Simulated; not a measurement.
Pt, omega (AlB2-type): geometry optimisation

The calculation used DFT, PBE, plane waves (420 eV) with PAW, scalar-relativistic.

k-point mesh 8×8×12, Fermi-Dirac smearing 0.05 eV, starting moments 1.00 ×3 μB. Cell and atoms relax.

Starting structure:

```
Pt
1.0
     4.40203    0.00000    0.00000
    -2.20101    3.81227    0.00000
     0.00000    0.00000    2.69844
Pt
3
Direct
  0.00000 0.00000 0.00000
  0.33333 0.66667 0.50000
  0.66667 0.33333 0.50000
```

Problem. The pressure at the start is 16.8 GPa. By how much does the volume change?

Solution. From 15.09 to 16.03 Å³ per atom, 6.2 %. The final cell has a = 4.536 Å, c = 2.699 Å (c/a = 0.595).

Problem. How much energy does the relaxation gain?

Solution. 56.2 meV per atom.

Path of the relaxation (the plane waves are chosen anew near the end, which can shift the energy a little):

```
step  E − E(final) (meV/atom)  V (Å³/atom)  P (GPa)  max force (eV/Å)
   0                    56.21       15.095    16.81             0.000
   1                    32.95       16.917   -10.93             0.000
   2                     1.45       16.168    -1.99             0.000
   3                     0.40       16.011     0.23             0.000
   4                     0.37       16.027    -0.01             0.000
   5                     0.00       16.027    -0.04             0.000
```

Problem. Which magnetic state does it end in?

Solution. non-magnetic.

Run time: a run of the PBE relaxation behind this (3 atoms in its input) took 57 s of wall time on 2 threads of Arm Neoverse V1, with a peak memory of 0.43 GiB. Command: `dft run input.yaml --threads 2 --pin off --max-ram 6144MiB --backend cpu --events-out ev --progress --plain --runs-dir out`. The host was shared with other jobs. The program was a development build.
